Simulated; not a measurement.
## What settings do to one calculation: Br started on a F site in rutile ZnF2, 12 atoms, charge −1

unnamed code (PAW, plane waves), atoms fixed. The base input:

```yaml
crystal:
  lattice:
    - [4.717118, 0.000000, 0.000000]
    - [0.000000, 4.717118, 0.000000]
    - [0.000000, 0.000000, 6.257242]
  atoms:
    - { symbol: Zn, position: [0.001509, 0.997759, 0.000932] }
    - { symbol: Zn, position: [0.019257, 0.003017, 0.506825], spin: 0.25 }
    - { symbol: Zn, position: [0.501625, 0.502094, 0.246815], spin: 0.25 }
    - { symbol: Zn, position: [0.494143, 0.504695, 0.749176], spin: 0.25 }
    - { symbol: F, position: [0.303726, 0.287587, 0.993127] }
    - { symbol: F, position: [0.707691, 0.682728, 0.001414] }
    - { symbol: F, position: [0.724340, 0.684806, 0.499145] }
    - { symbol: F, position: [0.234060, 0.838809, 0.267401] }
    - { symbol: F, position: [0.201890, 0.825644, 0.761251] }
    - { symbol: F, position: [0.793567, 0.222640, 0.259854] }
    - { symbol: F, position: [0.806979, 0.195311, 0.745134] }
    - { symbol: Br, position: [0.316589, 0.345047, 0.504492], spin: 0.25 }
kpoints:
  mp_grid: { grid: [2, 2, 2], shift: [0.5, 0.5, 0.5] }
hamiltonian:
  xc: pbesol
total_charge: -1
magnetization:
  spin_polarized: true
scf:
  occupations: { method: fermi_dirac, width: 0.01 }
output:
  forces: true
  eigenvalues: true
  populations: true
  charged_corrections: { epsilon: 9 }
```

Command:

```sh
dft run in.yaml --threads 7 --pin off --max-ram 13300MiB --runs-dir r --events-out ev --progress --plain
```

It converged in 14 iterations and 2.6 s of wall time on 7 threads of a Neoverse-V2 processor, on a host shared with other runs; peak host memory 0.75 GiB; largest force component 8.37 eV/Å. The cutoff was the default, 420 eV. The base isn't a converged reference: it has few k points, and its atoms are unrelaxed, some of them close together. Each run below changes the keys shown and caps the iterations.

```csv
run,changed,ending,iterations,free energy less the base (meV per atom),rms change of forces (eV/Å),change of pressure (GPa),"wall time (s, shared host)"
1,"mixing algorithm anderson, dr2_threshold 0.001, max_iter 50, total_charge 0",converged,16,other zero,0.525,–,3 CPU
2,"dr2_threshold 0.001, max_iter 80, k points the single k point (½, ½, ½)",converged,13,98.0,0.855,–,0.8 CPU
3,"xc_grid 2 (2 is the default), max_iter 100",converged,14,0.0,0.000,–,2.2 CPU
4,"ecutwfc 350 eV, max_iter 90, k points the single k point (½, ½, ½)",converged,17,171.4,0.855,–,0.9 CPU
5,"xc_grid 3 (2 is the default), max_iter 100",converged,14,0.0,0.000,–,2.5 CPU
6,"initial_magnetization 2, max_iter 100",converged,17,0.0,0.000,–,2.7 CPU
```

«Other zero»: another functional, charge or dispersion term moves the zero of energy, so the difference says nothing of accuracy.

Problem. Which changes leave the result alone, and which of the same physical model moves the forces most?

Solution. The forces move by under 0.002 eV/Å in runs 3, 5, 6. Run 4 (ecutwfc 350 eV, max_iter 90, k points the single k point (½, ½, ½)) moves them most among the runs with the same functional, charge and dispersion term, by 0.855 eV/Å.
